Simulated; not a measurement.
# Ti3PbO7 under strain: Ti-47 nuclear quadrupole resonance

Cell: a Materials Project structure (computed, not necessarily an observed phase), relaxed with PBE at fixed cell and then changed (equal xy, yz and zx engineering shear strains of +2 %).

```xyz
22
Lattice="6.6095 0.0661 0.0661 0.0382 3.8152 0.0382 -1.4179 0.0913 10.6375" Properties=species:S:1:pos:R:3 pbc="T T T"
Ti    2.4031    2.9800    9.6282
Ti    2.8267    0.9926    1.1136
Ti    3.8137    2.9589    6.0869
Ti    1.4161    1.0137    4.6549
Ti    0.7789    2.9381    7.0218
Ti    4.4508    1.0345    3.7200
Pb   -0.1473    2.8757    1.6459
Pb    5.3770    1.0969    9.0958
O     3.0582    2.8995    0.8471
O     2.1716    1.0731    9.8947
O     4.4129    2.9456    4.1452
O     0.8168    1.0270    6.5966
O     1.6982    2.9285    5.1378
O     3.5315    1.0441    5.6040
O     4.1955    3.0026   10.1183
O     1.0342    0.9700    0.6234
O     5.4469    2.9820    6.7928
O    -0.2171    0.9906    3.9489
O     2.7591    2.9641    7.6668
O     2.4706    1.0085    3.0749
O     0.5090    2.9532    8.8148
O     4.7207    1.0194    1.9270
```

Sites (sets of like atoms) are named by element and the number of their first atom in this list.

All values are calculated (DFT, PBE, plane waves and PAW (field gradients read without the response of the frozen cores, which leaves them typically 4 to 6 % off), scalar-relativistic, 420 eV cutoff, Γ-centred 4×6×2 k-points, Fermi–Dirac smearing 0.02 eV), not measured.

Ti-47: I = 5/2, Q = 302.0 mb (year-2017 value). Static lattice, zero field.

(1) At which frequencies do the Ti-47 NQR lines lie?

(2) And for ⁴⁹Ti (I = 7/2, Q = 247.0 mb) on Ti5?

Answers

(1) For I = 5/2 and η = 0 the lines are 3|C_Q|/20 and twice that; η pulls their ratio below 2. At large η the states mix, and weaker lines appear at sums of the main ones; lines under 5 % of the strongest are left out.

| site | atoms | V_zz (10²¹ V/m²) | C_Q (MHz) | η | line frequencies (MHz) |
| --- | --- | --- | --- | --- | --- |
| Ti1 | 1, 2 | 2.88 | 21.1 | 0.93 | 5.33, 5.63, 11.0 |
| Ti3 | 3, 4 | -2.18 | -15.9 | 0.56 | 3.09, 4.52 |
| Ti5 | 5, 6 | 3.58 | 26.2 | 0.64 | 5.40, 7.34 |

(2) C_Q scales with Q to 21.4 MHz, with lines at 2.78, 2.98, 4.39, 5.77 MHz.

The atoms aren't relaxed in the changed cell (largest force 0.4 eV/Å).

Time and hardware: the run behind this (22 atoms in its input) took 41 s of wall time on one thread of Intel Xeon 6975P-C (Granite Rapids), with a peak memory of 0.95 GiB. Command: `dft run input.yaml --threads 1 --pin off --max-ram 3072MiB --backend cpu --events-out ev --progress --plain --runs-dir out`. The host was shared, and the program was a development build.
